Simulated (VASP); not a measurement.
# GdSe (F-43m) in VASP: a series of runs, part 2 of 2

VASP 6.6.1. The steps go on from the part before.

**3. Single point, PBEsol+U, collinear spin, antiferromagnetic start**

File INCAR:

```
ALGO = Normal
EDIFF = 1E-7
ENCUT = 520
GGA = PS
ISIF = 2
ISMEAR = 0
ISPIN = 2
LASPH = True
LCHARG = True
LDAU = True
LDAUJ = 0 0
LDAUL = 3 -1
LDAUPRINT = 1
LDAUTYPE = 2
LDAUU = 4 0
LELF = True
LMAXMIX = 6
LORBIT = 11
LREAL = False
LVHAR = True
LWAVE = False
MAGMOM = 7 -7 0 0
NELM = 150
PREC = Accurate
SIGMA = 0.05
```

File KPOINTS:

```
k-points
0
Gamma
  5 5 5
```

File POSCAR:

```
GdSe
1.0
    0.0000000000      3.1882269900      3.1882269900
    3.1882269900      0.0000000000      3.1882269900
    6.3764539800      6.3764539800      0.0000000000
Gd Se
2 2
Direct
    0.0000000000      0.0000000000      0.0000000000
    0.0000000000      0.0000000000      0.5000000000
    0.2500000000      0.2500000000      0.1250000000
    0.2500000000      0.2500000000      0.6250000000
```

Potentials or basis: VASP PAW PBE potentials, release 64 (Gd, Se).

On the command line:

```sh
cat potpaw_PBE.64/Gd/POTCAR potpaw_PBE.64/Se/POTCAR > POTCAR
mpirun -np 1 vasp_std > vasp.out
```

OUTCAR:

```text
EDIFF = 1E-7
   ENCUT = 520
   GGA = PS
   ISIF = 2
   ISMEAR = 0
   ISPIN = 2
   LASPH = True
   LORBIT = 11
   LREAL = False
   NELM = 150
   PREC = Accurate

 ion  position               nearest neighbor table
   1  0.000  0.000  0.000-   3 2.76   4 2.76   3 2.76   3 2.76
   2  0.000  0.000  0.500-   3 2.76   4 2.76   4 2.76   4 2.76
   3  0.250  0.250  0.125-   1 2.76   1 2.76   1 2.76   2 2.76
   4  0.250  0.250  0.625-   2 2.76   2 2.76   1 2.76   2 2.76

  LATTYP: Found a trigonal (rhomboedric) cell.
 ALAT       =     7.8095293097
 COS(alpha) =     0.8333333333

  Lattice vectors:

 A1 = (   6.3764539800,   3.1882269900,  -3.1882269900)
 A2 = (   3.1882269900,   3.1882269900,  -6.3764539800)
 A3 = (   3.1882269900,   6.3764539800,  -3.1882269900)

Analysis of symmetry for initial positions (statically):
=====================================================================
 Subroutine PRICEL returns following result:

  LATTYP: Found a face centered cubic cell.
 ALAT       =     6.3764539800
[... 12 lines left out ...]
 Subroutine GETGRP returns: Found  6 space group operations
 (whereof  6 operations were pure point group operations)
 out of a pool of 12 trial point group operations.

The static configuration has the point symmetry C_3v.

Analysis of symmetry for dynamics (positions and initial velocities):
=====================================================================
 Subroutine PRICEL returns following result:

  LATTYP: Found a face centered cubic cell.
 ALAT       =     6.3764539800
[... 12 lines left out ...]
 Subroutine GETGRP returns: Found  6 space group operations
 (whereof  6 operations were pure point group operations)
 out of a pool of 12 trial point group operations.

The dynamic configuration has the point symmetry C_3v.

Analysis of structural, dynamic, and magnetic symmetry:
=====================================================================
[... 254 lines left out ...]
 val. band max:        3.3885215352   @ k =   0.2000   0.0000   0.0000
 cond. band min:       3.4031780522   @ k =   0.4000   0.0000   0.4000
 fundamental gap:      0.0146565170
 Fermi energy:         3.3968579274

 spin component 1

 k-point     1 :       0.0000    0.0000    0.0000
  band No.  band energies     occupation
      1     -43.0356      1.00000
      2     -39.8438      1.00000
      3     -20.4620      1.00000
      4     -20.3998      1.00000
      5     -20.3998      1.00000
      6     -18.2242      1.00000
[... 578 lines left out ...]
     27       4.4042      0.00000
     28       4.4119      0.00000
 Fermi energy:         3.3968579274

 spin component 2

 k-point     1 :       0.0000    0.0000    0.0000
  band No.  band energies     occupation
      1     -43.0356      1.00000
      2     -39.8438      1.00000
      3     -20.4620      1.00000
      4     -20.3998      1.00000
      5     -20.3998      1.00000
      6     -18.2242      1.00000
[... 578 lines left out ...]
     27       4.4041      0.00000
     28       4.4182      0.00000

------------------------ aborting loop because EDIFF is reached ----------------------------------------

  FORCE on cell =-STRESS in cart. coord.  units (eV):
  Direction    XX          YY          ZZ          XY          YZ          ZX
  --------------------------------------------------------------------------------------
  -------------------------------------------------------------------------------------
  Total        0.2912675      0.2912675      0.2912675      0.0313469     -0.0313469     -0.0313469
  in kB        3.5999366      3.5999366      3.5999366      0.3874342     -0.3874342     -0.3874342
  external PRESSURE =       3.5999366 kB  Pullay stress =       0.0000000 kB

 VOLUME and BASIS-vectors are now :
 -----------------------------------------------------------------------------
  energy-cutoff  :      520.00
  volume of cell :      129.63
      direct lattice vectors                 reciprocal lattice vectors
     0.000000000  3.188226990  3.188226990    -0.156826977  0.156826977  0.156826977
     3.188226990  0.000000000  3.188226990     0.156826977 -0.156826977  0.156826977
     6.376453980  6.376453980  0.000000000     0.078413488  0.078413488 -0.078413488

 POSITION                                       TOTAL-FORCE (eV/Angst)
 -----------------------------------------------------------------------------------
      0.00000      0.00000      0.00000        -0.012297     -0.012297      0.012297
      3.18823      3.18823      0.00000        -0.012297     -0.012297      0.012297
      1.59411      1.59411      1.59411         0.012297      0.012297     -0.012297
      4.78234      4.78234      1.59411         0.012297      0.012297     -0.012297
 -----------------------------------------------------------------------------------
    total drift:                               -0.000139     -0.000139      0.000140

  FREE ENERGIE OF THE ION-ELECTRON SYSTEM (eV)
  ---------------------------------------------------
  free  energy   TOTEN  =       -36.5117272086 eV

  energy  without entropy=      -36.5061601766  energy(sigma->0) =      -36.50894369

 total charge

# of ion       s       p       d       f       tot
--------------------------------------------------
    1        2.027   5.592   0.593   6.961  15.173
    2        2.027   5.592   0.593   6.961  15.173
    3        1.439   2.482   0.032   0.000   3.954
    4        1.439   2.482   0.032   0.000   3.954
--------------------------------------------------
tot          6.932  16.148   1.250  13.922  38.253

 magnetization (x)

# of ion       s       p       d       f       tot
--------------------------------------------------
    1       -0.002  -0.074   0.139   6.888   6.951
    2        0.002   0.074  -0.139  -6.888  -6.951
    3       -0.003  -0.029   0.006   0.000  -0.026
    4        0.003   0.029  -0.006   0.000   0.026
--------------------------------------------------
tot          0.000   0.000   0.000   0.000   0.000
```

OSZICAR:

```text
N       E                     dE             d eps       ncg     rms          rms(c)
DAV:   1     0.429871070905E+03    0.42987E+03   -0.17184E+04  2680   0.780E+03
DAV:   2     0.114546106248E+03   -0.31532E+03   -0.30006E+03  3272   0.584E+02
[... 19 lines left out ...]
DAV:  22    -0.365117217708E+02    0.92335E-06   -0.81813E-05  4160   0.760E-02    0.212E-01
DAV:  23    -0.365117257985E+02   -0.40277E-05   -0.23460E-05  3664   0.367E-02    0.141E-01
DAV:  24    -0.365117274259E+02   -0.16274E-05   -0.87300E-06  4072   0.363E-02    0.904E-02
DAV:  25    -0.365117273560E+02    0.69937E-07   -0.39579E-06  3520   0.193E-02    0.562E-02
DAV:  26    -0.365117272160E+02    0.14004E-06   -0.23429E-06  3528   0.230E-02    0.373E-02
DAV:  27    -0.365117272086E+02    0.73296E-08   -0.90334E-07  2624   0.117E-02
   1 F= -.36511727E+02 E0= -.36508944E+02  d E =-.556703E-02  mag=     0.0000
```

stdout:

```text
POSCAR found type information on POSCAR GdSe
 POSCAR found :  2 types and       4 ions
 scaLAPACK will be used
 -----------------------------------------------------------------------------
|                                                                             |
|                                                                             |
|     You enforced a specific xc type in the INCAR file but a different       |
|     I HOPE YOU KNOW WHAT YOU ARE DOING!                                     |
|                                                                             |
 -----------------------------------------------------------------------------

 LDA part: xc-table for (Slater+PW92), standard interpolation
 POSCAR, INCAR and KPOINTS ok, starting setup
 FFT: planning ... GRIDC
 FFT: planning ... GRID_SOFT
 FFT: planning ... GRID
 WAVECAR not read
 entering main loop
```

It took 4 min on 1 thread of Intel Xeon 6975P-C (Granite Rapids), shared host; peak memory 0.43 GiB.

Results:

| Property | Result |
| --- | --- |
| Free energy | -36.5117 eV |
| Pressure | 0.4 GPa |
| Band gap on the k mesh | none (metal or under the smearing width) |
| Net moment | 0.00 μB per cell |
| Site moments | Gd +6.95, -6.95; Se -0.03, +0.03 μB |
| Valence electrons inside the program's atomic spheres | Gd 15.17; Se 3.95 |

Eigenvalues of the final occupation matrices:
```
    site  spin  trace                         eigenvalues
site 1 f     1   6.93  0.99 0.99 0.99 0.99 0.99 0.99 0.99
site 1 f     2   0.04  0.00 0.00 0.00 0.00 0.00 0.00 0.01
site 2 f     1   0.04  0.00 0.00 0.00 0.00 0.00 0.00 0.01
site 2 f     2   6.93  0.99 0.99 0.99 0.99 0.99 0.99 0.99
```

Caveat: the PAW data sets were made with another functional, which shifts forces and pressure a little; spin-orbit coupling is left out, which moves the levels of the heavy elements. The state reached can hang on the start; a lower one may exist.

**4. Single point, PBEsol+U, collinear spin, random start**

File INCAR:

```
SYSTEM = GdSe
PREC = Accurate
ENCUT = 520
EDIFF = 1E-6
ISMEAR = 0
SIGMA = 0.05
LREAL = .False.
LASPH = .True.
NELM = 150
ALGO = Normal
ISIF = 2
LWAVE = .False.
LCHARG = .True.
ISPIN = 2
MAGMOM = 5.22 0
LORBIT = 11
LMAXMIX = 6
LDAU = .True.
LDAUTYPE = 2
LDAUL = 3 -1
LDAUU = 4 0
LDAUJ = 0 0
LDAUPRINT = 1
GGA = PS
LELF = .True.
LVHAR = .True.
```

File KPOINTS:

```
regular mesh
0
Gamma
  5 5 5
  0 0 0
```

File POSCAR:

```
GdSe
1.0
    0.0000000000      3.1882269900      3.1882269900
    3.1882269900      0.0000000000      3.1882269900
    3.1882269900      3.1882269900      0.0000000000
Gd Se
1 1
Direct
    0.0000000000      0.0000000000      0.0000000000
    0.2500000000      0.2500000000      0.2500000000
```

On the command line:

```sh
cat potpaw_PBE.64/Gd/POTCAR potpaw_PBE.64/Se/POTCAR > POTCAR
mpirun -np 1 vasp_std > vasp.out
```

Wall time 39 s (1 thread of Intel Xeon 6975P-C (Granite Rapids), shared host); peak memory 0.25 GiB.

Results (log left out):

```yaml
Free_energy: -18.2704 eV
Pressure: 0.5 GPa
Band_gap_on_the_k_mesh: none (metal or under the smearing width)
Net_moment: 7.55 μB per cell
Site_moments: Gd +7.02; Se -0.04 μB
Valence_electrons_inside_the_program's_atomic_spheres: Gd 15.18; Se 3.96
```

Levels at points of the mesh, in eV from the Fermi level:
Spin up:
```tsv
k point	band 12	band 13	band 14	band 15	band 16	band 17	band 18	band 19
(0.00, 0.00, 0.00)	-7.97	-4.52	-4.52	-4.52	-0.83	0.75	0.75	4.06
```
Spin down:
```tsv
k point	band 5	band 6	band 7	band 8	band 9	band 10	band 11	band 12
(0.00, 0.00, 0.00)	-14.33	-4.34	-4.34	-4.34	-0.45	1.20	1.20	1.20
```

Eigenvalues of the final occupation matrices:
```
    site  spin  trace                         eigenvalues
site 1 f     1   6.93  0.99 0.99 0.99 0.99 0.99 0.99 0.99
site 1 f     2   0.03  0.00 0.00 0.00 0.00 0.00 0.00 0.01
```

Caveat: the PAW data sets were made with another functional, which shifts forces and pressure a little; spin-orbit coupling is left out, which moves the levels of the heavy elements; a cell with one magnetic atom can't hold antiferromagnetic order, which such compounds often take.

**5. Single point, PBEsol+U, collinear spin, ferromagnetic start**

File INCAR:

```
SYSTEM = GdSe
ALGO     = Normal         ! electronic algorithm
EDIFF    = 1E-6           ! SCF threshold, eV
ENCUT    = 520            ! plane-wave cutoff, eV
GGA      = PS             ! functional
ISIF     = 2              ! what is computed and relaxed
ISMEAR   = 0              ! smearing method
ISPIN    = 2              ! spin polarisation
LASPH    = .TRUE.         ! aspherical terms in the spheres
LCHARG   = .FALSE.        ! write CHGCAR
LDAU     = .TRUE.         ! DFT+U
LDAUJ    = 0 0          
LDAUL    = 3 -1           ! shell
LDAUPRINT= 1            
LDAUTYPE = 2            
LDAUU    = 4 0            ! U, eV
LMAXMIX  = 6              ! l up to which the mixer works
LORBIT   = 11             ! projections on sites
LREAL    = .FALSE.        ! projectors in reciprocal space
LWAVE    = .FALSE.        ! write WAVECAR
MAGMOM   = 7 0            ! initial moments
NELM     = 120            ! most SCF steps
NUPDOWN  = 4              ! fixed moment
PREC     = Accurate       ! precision mode
SIGMA    = 0.05           ! smearing width, eV
```

File KPOINTS:

```
k-points
0
G
  5 5 5
  0 0 0
```

POSCAR is that of step 4.

On the command line:

```sh
cat potpaw_PBE.64/Gd/POTCAR potpaw_PBE.64/Se/POTCAR > POTCAR
mpirun -np 1 vasp_std > vasp.out
```

Run time: 40 s. Hardware: 1 thread of Intel Xeon 6975P-C (Granite Rapids), shared host; peak memory 0.25 GiB.

The run converged. Its results:

```yaml
Free_energy: -14.6449 eV
Pressure: 1.8 GPa
Net_moment: 4.00 μB per cell
Site_moments: Gd +4.59; Se -0.04 μB
Valence_electrons_inside_the_program's_atomic_spheres: Gd 15.19; Se 3.97
```

Eigenvalues of the final occupation matrices:
| site | spin | trace | eigenvalues |
| --- | --- | --- | --- |
| site 1 f | 1 | 5.95 | 0.02 0.99 0.99 0.99 0.99 0.99 0.99 |
| site 1 f | 2 | 1.14 | 0.01 0.01 0.01 0.04 0.04 0.04 0.98 |

Caveat: the moment is held away from its start; the PAW data sets were made with another functional, which shifts forces and pressure a little; spin-orbit coupling is left out, which moves the levels of the heavy elements; the total moment is fixed, so each spin has its own Fermi level; a cell with one magnetic atom can't hold antiferromagnetic order, which such compounds often take. The state reached can hang on the start; a lower one may exist.

**6. Overview**

```tsv
spin	fixed moment (μB)	further INCAR settings	supercell matrix	gap on the mesh (eV)	pressure (GPa)	moment (μB)
collinear, ferromagnetic start	-	ALGO = Normal; EDIFF = 1e-07	-	none	0.5	7.55
collinear, antiferromagnetic start	-	ALGO = Normal; EDIFF = 1e-07	[1, 0, 0, 0, 1, 0, 0, 0, 2]	none	0.4	0.00
collinear, random start	-	ALGO = Normal; EDIFF = 1e-06	-	none	0.5	7.55
collinear, ferromagnetic start	4	ALGO = Normal; EDIFF = 1e-06	-	-	1.8	4.00
```

Alike in all rows: task single point; level PBEsol+U; potentials or basis VASP PAW PBE potentials, release 64 (Gd, Se); Gd f U = 4 eV; cell as given; k mesh 5 × 5 × 5; cutoff (eV) 520; smearing gaussian 0.05 eV.

Every run on the cell as given and a fine mesh finds a metal.

Caveats: the PAW data sets were made with another functional, which shifts forces and pressure a little; spin-orbit coupling is left out, which moves the levels of the heavy elements; a cell with one magnetic atom can't hold antiferromagnetic order, which such compounds often take (some runs); the moment is held away from its start (some runs); the total moment is fixed, so each spin has its own Fermi level (some runs).

Absolute energies hang on the potentials; compare differences alone.
